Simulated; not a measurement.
Elements on the sites of an ideal rock salt lattice, at a guessed lattice constant:

```
N Mo W
1.0
    -4.35940   -4.35940    0.00000
     0.00000    4.35940    4.35940
    -4.35940    4.35940   -4.35940
N Mo W
12 6 6
Direct
  0.16667 0.33333 0.83333
  0.66667 0.33333 0.83333
  0.50000 0.50000 0.50000
  0.00000 0.50000 0.50000
  0.33333 0.66667 0.16667
  0.83333 0.66667 0.16667
  0.16667 0.83333 0.83333
  0.66667 0.83333 0.83333
  0.50000 0.00000 0.50000
  0.00000 0.00000 0.50000
  0.33333 0.16667 0.16667
  0.83333 0.16667 0.16667
  0.83333 0.16667 0.66667
  0.33333 0.16667 0.66667
  0.66667 0.33333 0.33333
  0.33333 0.66667 0.66667
  0.66667 0.83333 0.33333
  0.16667 0.83333 0.33333
  0.50000 0.00000 0.00000
  0.00000 0.00000 0.00000
  0.16667 0.33333 0.33333
  0.50000 0.50000 0.00000
  0.00000 0.50000 0.00000
  0.83333 0.66667 0.66667
```

Cell and atoms were relaxed without symmetry on coarser meshes and computed once more. Method: DFT PBE, scalar-relativistic, plane waves, PAW.

Settings: cutoff 420 eV, Γ-centred mesh 6×7×5 on the computed 24-atom cell, Gaussian smearing of 0.10 eV; no spin polarisation.

The relaxation ran on 3×3×2 (shifted) k points with a smearing of 0.1 eV, from sites shaken by 0.02 Å.

Q: What does the relaxation give?

A: A volume of 10.18 Å³/atom and no gap on the mesh. It lies 0.12 eV/atom below the elements' standard states (static lattices, no corrections for gases). The atoms leave their sites by 0.28 Å (root mean square) and 0.37 Å at most, and the cell stretches by up to 8.9 % at fixed volume.

```yaml
crystal:
  lattice:
    - [-4.67707, -4.75352, -0.01333]
    - [0.28153, 4.48532, 4.21744]
    - [-4.06913, 4.13225, -4.14591]
  atoms:
    - { symbol: N, position: [0.21233, 0.32722, 0.83455] }
    - { symbol: N, position: [0.69974, 0.34571, 0.84112] }
    - { symbol: N, position: [0.47069, 0.49389, 0.49672] }
    - { symbol: N, position: [0.95479, 0.51022, 0.50942] }
    - { symbol: N, position: [0.36379, 0.67364, 0.16872] }
    - { symbol: N, position: [0.87845, 0.65835, 0.16062] }
    - { symbol: N, position: [0.13647, 0.82673, 0.83223] }
    - { symbol: N, position: [0.61940, 0.84390, 0.84566] }
    - { symbol: N, position: [0.54172, 0.99225, 0.49738] }
    - { symbol: N, position: [0.03369, 0.01076, 0.50577] }
    - { symbol: N, position: [0.28516, 0.17692, 0.17429] }
    - { symbol: N, position: [0.80586, 0.16196, 0.16011] }
    - { symbol: Mo, position: [0.86364, 0.17376, 0.67471] }
    - { symbol: Mo, position: [0.37455, 0.14941, 0.64836] }
    - { symbol: Mo, position: [0.63051, 0.31355, 0.31985] }
    - { symbol: Mo, position: [0.29554, 0.64422, 0.65201] }
    - { symbol: Mo, position: [0.70775, 0.81791, 0.31730] }
    - { symbol: Mo, position: [0.19956, 0.84456, 0.34330] }
    - { symbol: W, position: [0.46041, 0.01487, 0.00850] }
    - { symbol: W, position: [0.96231, 0.97970, 0.98605] }
    - { symbol: W, position: [0.12858, 0.34910, 0.34311] }
    - { symbol: W, position: [0.53295, 0.51052, 0.00862] }
    - { symbol: W, position: [0.04028, 0.48368, 0.98337] }
    - { symbol: W, position: [0.79476, 0.68058, 0.67330] }
```

The final mesh leaves forces up to 0.18 eV/Å and stresses up to 0.8 GPa: the relaxation ran on a coarser mesh, so the cell's shape, its bonds and its energy belong partly to that mesh.

Spin-orbit coupling is left out, which matters for the bands of heavy elements.

Cost: 2 runs of about 42 core-minutes in all (earlier runs that led there not counted), on AMD EPYC 7R43 (Zen 3) (shared hosts).